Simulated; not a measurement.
In2Si2O7 — O-17 NMR of the central transition

Cell: a structure deposited in the COD, ions relaxed with PBE at fixed cell.

Space group C2/m (No. 12); a = 6.6260, b = 8.6040, c = 4.7070 Å, β = 102.94°.

```
site  Wyckoff  site symmetry       x       y       z
  In       4g              2  0.5000  0.8063  0.0000
  Si       4i              m  0.2218  0.0000  0.4110
  O5       2c            2/m  0.0000  0.0000  0.5000
  O6       4i              m  0.3921  0.0000  0.7190
  O8       8j              1  0.2370  0.1575  0.2214
```

One atom of each set is listed; the run and its k-mesh use a cell of 11 atoms with edges of 5.43, 5.43, 4.71 Å.

Method: Kohn–Sham DFT, r2SCAN, plane waves and PAW, scalar-relativistic, 500 eV cutoff, Γ-centred 5×5×5 k-points, Fermi–Dirac smearing 0.02 eV.

O-17 has I = 5/2 and Q = -25.58 mb (Pyykkö 2018); at 35.2 T its Larmor frequency is ν₀ = 203.3 MHz. Only the quadrupole interaction is simulated: positions count from each site's isotropic chemical shift, and J coupling is left out, as are shift anisotropy and dipolar coupling, which fast spinning averages.

Task: Give C_Q, η, the quadrupolar product P_Q = |C_Q|(1 + η²/3)^½, the second-order isotropic shift and the breadth of the pattern (fast magic-angle spinning) for each O site.

Result: 

| site | first shell | C_Q (MHz) | η | P_Q (MHz) | δ_QIS (ppm) | breadth (kHz) |
| --- | --- | --- | --- | --- | --- | --- |
| O5 | 2 Si at 1.62 Å, angle 180° | -5.79 | 0.12 | 5.81 | -4.90 | 2.21 |
| O6 | 1 Si at 1.63 Å, 2 In at 2.15 Å | 4.73 | 0.46 | 4.89 | -3.48 | 1.64 |
| O8 | 1 Si at 1.64 Å, 2 In at 2.11–2.24 Å | 4.38 | 0.59 | 4.62 | -3.11 | 1.46 |

δ_QIS = −(ν_Q²/30ν₀²)[I(I+1) − 3/4](1 + η²/3) × 10⁶ ppm with ν_Q = 3|C_Q|/[2I(2I−1)]; it falls as 1/B₀² in ppm, and the breadth as 1/B₀ in kHz.

At O6 and O8 V_zz stands upright on the plane through its three neighbours (within 10°) in each case. At O5 V_zz points along the line of its two bonds (within 5°).

The largest force is 0.3 eV/Å, so the atoms aren't at the calculated equilibrium and relaxing them would move these values. Without spin–orbit coupling (the program notes it for In) the gradients can shift by some per cent, and by up to a factor of two, as the program warns.

Hardware: 1 thread of Arm Neoverse V1 (aarch64; 8 cores open to the job, memory cap 2.5 GiB, no GPU), a shared host with a load of 0.9 a core. Wall time 65 s, CPU time 64 s, peak memory 0.75 GiB.
